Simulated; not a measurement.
## Calculated with an electronic-structure code: ScS, single run

The input file (plane waves):

```yaml
crystal:
  lattice:
    - [0.0, 2.753595, 2.753595]
    - [2.753595, 0.0, 2.753595]
    - [2.753595, 2.753595, 0.0]
  atoms:
    - { symbol: Sc, position: [0.0, 0.0, 0.0] }
    - { symbol: S, position: [0.5, 0.5, 0.5] }
  symmetry: { tolerance: 0.0003 }
kpoints:
  mp_grid: { grid: [6, 6, 6], shift: [0, 0, 0] }
magnetization:
  spin_polarized: false
scf:
  occupations: { method: cold, width: 0.0621 }
hamiltonian:
  pseudopotentials: { kind: paw }
  xc: pbesol
basis:
  ecutwfc: 420
output:
  forces: true
  stress: true
  eigenvalues: true
accuracy: medium
```

The command:

```bash
dft run input.yaml --threads 1 --pin off --max-ram 2560MiB --backend cpu --events-out ev --progress --plain --runs-dir out
```

Origin of the cell: a known structure type with other elements, at an estimated volume, so it need not be a known compound.

Output (shortened):

```
SCF iter   1: F=—  HF=-2999.884434 eV  Δρ=4.31e-3  dr2=1.00e-2
SCF iter   2: F=—  HF=-2999.878991 eV  S|Δr|=    0.00e0  Δρ=1.29e-3  dr2=8.28e-4  defer=5
SCF iter   3: F=—  HF=-2999.878861 eV  S|Δr|=    0.00e0  Δρ=3.67e-4  dr2=2.29e-5  defer=5
SCF iter   4: F=—  HF=-2999.878877 eV  S|Δr|=    0.00e0  Δρ=9.25e-5  dr2=3.26e-6  defer=5
SCF iter   5: F=-2999.878877 eV  HF=-2999.878877 eV  S|Δr|=    0.00e0  Δρ=4.72e-6  dr2=9.54e-9
SCF 1 converged in 5 iterations: F = -2999.878877 eV  dr2 = 9.54e-9
SCF converged after 5 iterations
Stability not checked: this state was not tested for a lower state beside it, because cold or Methfessel-Paxton smearing, or corrected tetrahedra, fill the levels in a way that the test cannot read (fill_not_monotonic; […]
Free energy (F): -2999.878877 eV
Harris-Foulkes:  -2999.878877 eV  (|F-HF|=2.94e-9)
Internal energy: -2999.878268 eV  (E = F + TS)
E sigma→0 (E₀):  -2999.878674 eV
Entropy (-TS):   -0.000610 eV (-0.305 meV/atom)
Fermi energy:    9.928076 eV
--- Per-component energies (eV) ---
  E_band       = -166.606197
  E_kinetic    = 366.077086
  E_local      = -958.714794  (includes V_loc(G=0)·N_el)
  E_nonlocal   = 111.631521
  E_hartree    = 325.637888
  E_xc         = -199.539263
  E_vxc        = -216.071449  (∫ρ·V_xc dr)
  E_paw        = -1516.045551  (= ΣΔE_a)
  E_vpaw       = -120.803846  (= ΣTr[D̂ρ^β])
  E_aug_tail   = 0.000013  (compensation charges beyond the density's cutoff)
  E_ewald      = -1129.116142
  E_core_change = 0.190974  (= ΣΔE_core)
  E_smearing   = -0.000610  (= −TS)
  Σ components = -2999.878877   (vs F -2999.878877, Δ=0.00e0)
--- Forces (eV/Å), atoms counted from 1 ---
  atom   1  Sc    -0.000000     0.000000     0.000000
  atom   2  S      0.000000    -0.000000     0.000000
  max |Σ_I F_I| component: 0.0 eV/Å
--- Stress (GPa, compression-positive) ---
      -14.471320      -0.000000      -0.000000
       -0.000000     -14.471320       0.000000
       -0.000000      -0.000000     -14.471320
  P = ⅓ Tr σ = -14.4713 GPa (-144.713 kbar)
```

Caveats: no moments, though an odd count or open d shells may carry them; the k mesh is coarse if the cell is a metal.

It ran for 0.87 s of wall time on 1 CPU thread(s) of a shared host, from the program's own first density.
